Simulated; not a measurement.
SrCuSeS: reading a single point

```xyz
8
Lattice="4.2508 0.0202 -0.0024 0.0202 4.2192 -0.0067 -0.0052 -0.0147 9.1830" Properties=species:S:1:pos:R:3 pbc="T T T"
Sr    1.2206    1.0615    1.5550
Sr    3.0129    3.1123    7.5356
S     1.0483    1.1908    6.0001
S     3.2460    3.1576    2.9722
Cu    0.9242    3.3360    0.0360
Cu    3.2874    1.1300    0.0484
Se    1.0340    3.0273    4.4478
Se    3.1205    1.0193    4.6016
```

Method: r2SCAN, no spin polarisation; PAW, plane waves to 500 eV, 4×4×2 (shifted by 0.5, 0, 0 steps) mesh, gaussian occupations (width 0.0366 eV), atoms fixed.

**Question.** Is there a gap?

**Answer.** It is a metal, with about 5.9 states/eV a cell as the mean within 0.25 eV of the Fermi level, mostly Se p (41 %) and S p (34 %).

**Question.** Which atom feels the largest force, and which way?

**Answer.** The largest is on Sr1: 4.58 eV/Å, components (0.03, 0.82, 4.51). It makes 138° with the line to a nearest neighbour, Cu5 at 2.48 Å, pointing away from it.

**Question.** What do density and ELF say about some of the short contacts?

**Answer.** S–Se at 2.40 Å: least valence density 0.55 e/Å³ and ELF 0.54 there. Sr–Cu at 2.48 Å: least valence density 0.33 e/Å³ and ELF 0.13 there. Cu–Cu at 2.73 Å: least valence density 0.24 e/Å³ and ELF 0.36 there. These are pseudo-fields; inside the PAW spheres they differ from the all-electron ones.

**Question.** Which element gives electrons and which takes them?

**Answer.** Bader charges in e: Sr +1.28 to +1.33, Cu -0.59, Se -0.04 to +0.05, S -0.76 to -0.68. In the mean Sr gives up most and S takes most.

Origin: a cell with some sites substituted, so it need not be a known compound. Caveats: many states at the Fermi level without spin polarisation, so a magnetic state may lie lower; the k mesh is coarse if the cell is a metal; atoms or cell far from equilibrium.

Time and hardware: the run behind this (8 atoms in its input) took 60 s of wall time on 2 threads (processor not recorded). The program was a development build.
